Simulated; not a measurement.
Theory: DFT PBE, scalar-relativistic, plane waves, PAW. All cells share a 420 eV cutoff and Γ-centred k meshes spaced about 0.3 Å⁻¹ or finer (0.25 for metals, 2π included). No spin polarisation in the final relaxations.

All energies are static (0 K, no zero-point motion). All come from trial cells, and lower structures may exist.

Question: Order these relaxed structures of Al3Cu2 by energy, lowest first, with the energy over the lowest of them.
A.

```
Al Cu
1.0
     2.81985    0.00000    0.00000
     0.00000    2.81985    0.00000
     0.00000    0.00000    9.30255
Al Cu
3 2
Direct
  0.00000 0.00000 0.64054
  0.00000 0.00000 0.35946
  0.00000 0.00000 0.00000
  0.50000 0.50000 0.81586
  0.50000 0.50000 0.18414
```

B.

```
Al Cu
1.0
     4.14248    0.00000    0.00000
    -2.07124    3.58749    0.00000
     0.00000    0.00000    5.03832
Al Cu
3 2
Cartesian
  0.0000 0.0000 0.0000
  0.0000 2.3917 3.2677
  2.0712 1.1958 1.7707
  0.0000 2.3917 0.8046
  2.0712 1.1958 4.2337
```

C.

```
Al Cu
1.0
     6.17352    0.00000    0.00000
     0.00000    6.17352    0.00000
     0.00000    0.00000    3.74578
Al Cu
6 4
Direct
  0.00000 0.00000 0.00000
  0.89486 0.69374 0.50000
  0.10514 0.30626 0.50000
  0.30626 0.89486 0.50000
  0.69374 0.10514 0.50000
  0.50000 0.50000 0.50000
  0.20048 0.59929 0.00000
  0.40071 0.20048 0.00000
  0.59929 0.79952 0.00000
  0.79952 0.40071 0.00000
```

D.

```
Al Cu
1.0
     1.41876    0.81912   10.31022
    -1.41876    0.81912   10.31022
     0.00000   -1.63824   10.31022
Al Cu
3 2
Direct
  0.20357 0.20357 0.20357
  0.79643 0.79643 0.79643
  0.00000 0.00000 0.00000
  0.60129 0.60129 0.60129
  0.39871 0.39871 0.39871
```

Answer: B (0 meV/atom), A (37 meV/atom), D (61 meV/atom), C (73 meV/atom). Forms: B P-3m1; A P4/mmm; D Al and Cu ordered on fcc sites, R-3m; C Al and Cu ordered on fcc sites, P4/m. Counting all near atoms (those within 1.25 times the shortest distance at each site; a plus sign parts nearer from farther groups; a slash parts the counts of unlike sites): B has Al 11/6+6, Cu 8+3; A has Al 9/12, Cu 12; D has Al 12, Cu 12; C has Al 12, Cu 12.

For metals, differences of a few meV/atom aren't resolved. With atoms moved at random, P-3m1 came back. Without a clear test, and held by symmetry: P4/mmm, R-3m and P4/m. Some candidate types were left out of the draw beforehand, so a known form may be missing.

Cost: 8 of the runs behind this (PBE cell relaxation; inputs of 5 to 10 atoms) needed 10 s to 2.4 min of wall time each (median 44 s), on one thread of AMD EPYC 7R43 (Zen 3). Launch command: `dft run input.yaml --threads 1 --pin off --max-ram 2560MiB --backend cpu --events-out ev --progress --plain --runs-dir out`. The hosts were shared, so the times are rough. The program was a development build.
